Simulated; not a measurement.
Computed with DFT PBE, scalar-relativistic, plane waves, PAW. All cells share a 420 eV cutoff and Γ-centred k meshes spaced about 0.3 Å⁻¹ or finer (0.25 for metals, 2π included). No spin polarisation.

These are static total energies at zero pressure.

Compare these two cells of HfSiW3, each relaxed at this level.

A.

```yaml
crystal:
  lattice:
    - [2.21826, -11.44101, 0.00000]
    - [2.21826, 11.44101, 0.00000]
    - [0.00000, 0.00000, 3.25969]
  atoms:
    - { symbol: Hf, position: [0.79525, 0.20475, 0.00000] }
    - { symbol: Hf, position: [0.20475, 0.79525, 0.00000] }
    - { symbol: Si, position: [0.31720, 0.68280, 0.50000] }
    - { symbol: Si, position: [0.68280, 0.31720, 0.50000] }
    - { symbol: W, position: [0.00000, 0.00000, 0.00000] }
    - { symbol: W, position: [0.09908, 0.90092, 0.50000] }
    - { symbol: W, position: [0.90092, 0.09908, 0.50000] }
    - { symbol: W, position: [0.40485, 0.59515, 0.00000] }
    - { symbol: W, position: [0.50000, 0.50000, 0.50000] }
    - { symbol: W, position: [0.59515, 0.40485, 0.00000] }
```

B.

```yaml
crystal:
  lattice:
    - [-1.88739, 1.88739, 6.21463]
    - [1.88739, -1.88739, 6.21463]
    - [1.88739, 1.88739, -6.21463]
  atoms:
    - { symbol: Hf, position: [0.60823, 0.60823, 0.00000] }
    - { symbol: Si, position: [0.18737, 0.18737, 0.00000] }
    - { symbol: W, position: [0.33086, 0.83086, 0.50000] }
    - { symbol: W, position: [0.98644, 0.98644, 0.00000] }
    - { symbol: W, position: [0.83086, 0.33086, 0.50000] }
```

Task: Which would you expect to be lower, and how large is the difference?

Result: A is lower, by 0.33 eV/atom. A has space group Cmmm (No. 65), 16.5 Å³/atom and no gap on its mesh; B has space group I4mm (No. 107), 17.7 Å³/atom and no gap. Counting Hf or W atoms around Si (for each partner element, those within 1.25 times its shortest distance or 1.15 times the sum of covalent radii, where it is the nearest in units of that sum or under 1.3), A has Si 10 and B has Si 9. The denser one is the lower, and pressure would at first widen the difference. In A, Hf has 4 Si at 2.80 Å, 2 W at 2.92 Å, 2 Hf at 3.03 Å, 2 Si at 3.05 Å, 2 Hf at 3.26 Å and 2 W at 3.35 Å; Si has 2 W at 2.58 Å, 4 Hf at 2.80 Å, 2 W at 2.93 Å, 2 Hf at 3.05 Å and 2 Si at 3.26 Å; W on a site of symmetry mmm has 8 W at 2.75–2.79 Å and 6 W at 3.11–3.26 Å; 3 more sites not described. In B, Hf is surrounded by 4 Si at 2.84 Å, 4 W at 3.07 Å, 4 W at 3.35 Å and 4 Hf at 3.77 Å; around Si lie 5 W at 2.50–2.60 Å and 4 Hf at 2.84 Å; W on a site of symmetry 2mm is surrounded by 2 Si at 2.60 Å, 6 W at 2.67–2.70 Å and 2 Hf at 3.35 Å; 1 more site not described. Both come from trial cells of a structure search.

These runs have no spin–orbit coupling, which can matter for Hf and W. Cells relaxed within their symmetry can be saddle points.

Cost: of two of the runs behind this (PBE cell relaxation; inputs of 5 to 10 atoms), the shorter needed 7.4 min of wall time and the longer 23 min, on one thread of Intel Xeon at 2.5 GHz (Skylake/Cascade Lake). Launch command: `dft run input.yaml --threads 1 --pin off --max-ram 2560MiB --backend cpu --events-out ev --progress --plain --runs-dir out`. The hosts were shared, so the times are rough. The program was a development build.
